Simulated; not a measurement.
Computed with DFT PBE, scalar-relativistic, plane waves, PAW. Settings: cutoff 420 eV, Γ-centred meshes spaced at most about 0.3 Å⁻¹, and about 0.25 Å⁻¹ or finer for metals (2π included), Gaussian smearing. No spin polarisation.

These are static total energies at zero pressure.

Task: Order these relaxed structures of La3NO2 by energy, lowest first, with the energy over the lowest of them.
A. Space group I4/mmm (No. 139), tetragonal, a = 3.694 Å, c = 15.547 Å. La on a site of symmetry 4mm is surrounded by 1 N at 2.56 Å and 5 O at 2.61–2.63 Å; La on a site of symmetry 4/mmm is surrounded by 2 O at 2.58 Å and 4 N at 2.61 Å; around N lie 6 La at 2.56–2.61 Å; around O lie 6 La at 2.58–2.63 Å.
B. Space group Cmmm (No. 65), orthorhombic, a = 5.271 Å, b = 11.614 Å, c = 3.795 Å. La on a site of symmetry m2m is surrounded by 1 O at 2.39 Å, 2 N at 2.58 Å and 2 O at 2.64 Å; around La on a site of symmetry mmm lie 4 O at 2.53 Å and 2 N at 2.64 Å; around N lie 6 La at 2.58–2.64 Å; O has 5 La at 2.39–2.64 Å.
C. Space group Immm (No. 71), orthorhombic, a = 3.680 Å, b = 5.209 Å, c = 11.056 Å. Around La on a site of symmetry mmm lie 4 O at 2.58 Å and 2 N at 2.60 Å; La on a site of symmetry mm2 has 2 N at 2.58 Å and 4 O at 2.60–2.65 Å; N has 6 La at 2.58–2.60 Å; around O lie 6 La at 2.58–2.65 Å.

Result: C (0 meV/atom), A (20 meV/atom), B (92 meV/atom). Counting N or O atoms around La (for each partner element, those within 1.25 times its shortest distance or 1.15 times the sum of covalent radii, where it is the nearest in units of that sum or under 1.3; a slash parts the counts of unlike sites): C has La 6; A has La 6; B has La 5/6. All come from invented guesses.

The k mesh leaves some 4 meV/atom of noise in the energy of each metallic cell. Cells relaxed within their symmetry can be saddle points. Some types were kept out of the candidates beforehand, so the set may lack a known form.
